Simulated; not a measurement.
System: FeNi, 2 atoms in the cell.

These are results of PBE with spin–orbit coupling, plane waves, PAW datasets (generated soft set 1), not measurements.

Cutoff 420 eV; k-mesh 8×8×6 Γ-centred; Fermi–Dirac smearing of 0.1 eV; starting moments Fe1 3, Ni2 1 μB along [0, 0, 1].

```
Fe Ni
1.0
     2.53000    0.00000    0.00000
     0.00000    2.53000    0.00000
     0.00000    0.00000    3.58000
Fe Ni
1 1
Direct
  0.00000 0.00000 0.00000
  0.50000 0.50000 0.50000
```

Question: What pressure does the calculation give?

Answer: The pressure is -1.76 GPa, so at these settings the cell is stretched and would shrink.

Question: How long does `dft run input.yaml --threads 1` take on 1 core of an Intel Xeon Platinum 8488C (shared host)?

Answer: About 41 s for 21 electronic iterations.

The stress includes the program's correction for the finite plane-wave basis.

The k-mesh is modest, so these values aren't fully converged in k. One magnetic order was tried; another may lie lower.
